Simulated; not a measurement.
Structure: Ba₃PbO (antiperovskite), at its r2SCAN minimum. It is cubic, Pm-3m (No. 221); conventional cell a = 5.487 Å, 33.03 Å³ an atom. Pb has 12 Ba at 3.88 Å; O has 6 Ba at 2.74 Å; Ba has 2 O at 2.74 Å and 4 Pb at 3.88 Å.

```cif
data_structure
_symmetry_space_group_name_H-M 'Pm-3m'
_symmetry_Int_Tables_number 221
_cell_length_a 5.4866
_cell_length_b 5.4866
_cell_length_c 5.4866
_cell_angle_alpha 90.000
_cell_angle_beta 90.000
_cell_angle_gamma 90.000
_cell_volume 165.16
loop_
_atom_site_label
_atom_site_type_symbol
_atom_site_symmetry_multiplicity
_atom_site_Wyckoff_symbol
_atom_site_fract_x
_atom_site_fract_y
_atom_site_fract_z
_atom_site_occupancy
Pb1 Pb 1 a 0.00000 0.00000 0.00000 1
O1 O 1 b 0.50000 0.50000 0.50000 1
Ba1 Ba 3 c 0.50000 0.50000 0.00000 1
```

The questions ask for values computed with a plane-wave code on this geometry. Simulation only: non-magnetic, and no claim that this is the phase found in nature.

Given (6×6×6 mesh): PBE gives no gap: the lowest nominally empty band dips 0.16 eV below the top of the last filled one (its bottom at Γ–X (0.20 of the way from Γ), the top at Γ), so the cell is a metal or semimetal at this level.

Problem. How does the gap change from PBE to LDA (6×6×6)?

Solution. LDA gives no gap: the lowest nominally empty band dips 0.12 eV below the top of the last filled one (its bottom at Γ–X (0.20 of the way from Γ), the top at Γ), so the cell is a metal or semimetal at this level.

Problem. What does PBE+SOC give for the gap (6×6×6 mesh)?

Solution. The PBE+SOC gap is indirect, 0.01 eV (R to Γ–X (0.33 of the way from Γ)), below the direct gap of 0.06 eV at Γ–X (0.33 of the way from Γ). (This is within a few times the smearing of 0.02 eV, so the filling near the edges can be smeared.)

Problem. What does r2SCAN give for the gap (6×6×6 mesh)?

Solution. With r2SCAN the bands overlap by 0.20 eV (counted from 1, band 25 peaks at Γ and band 26 bottoms out at Γ–X (0.20 of the way from Γ)): no gap.

Only the levels marked +SOC include spin-orbit coupling.

Where an edge lies off the special points, it is a point of the mesh or the k point where a search put PBE's edge or least direct gap, reused for the other functionals, whose own edges may lie a little apart.

Small gaps with spin-orbit coupling can be splittings of inverted bands, not the fundamental gap; semilocal functionals often invert bands that the real crystal keeps in order.

Run times: 6 timed runs behind this (inputs of 5 atoms) took 3.2 to 13 s of wall time each (median 7.4 s), on 2 threads of AMD EPYC 7R13 (Zen 3), plus one NVIDIA H100 GPU for one of the runs. Among them: LDA single point, 3.2 s on 2 threads; PBE band structure, 5.5 s on 2 threads; r2SCAN single point, 6.9 s on 2 threads; PBE relaxation, 8 s on 2 threads; r2SCAN relaxation, 13 s on 2 threads. Launch command of the longest: `dft run input.yaml --threads 2 --pin off --max-ram 20275MiB --backend cpu --events-out ev --progress --plain --runs-dir out`. Each time covers all that its run computed. The hosts were shared, so the times are rough. The program was a development build.
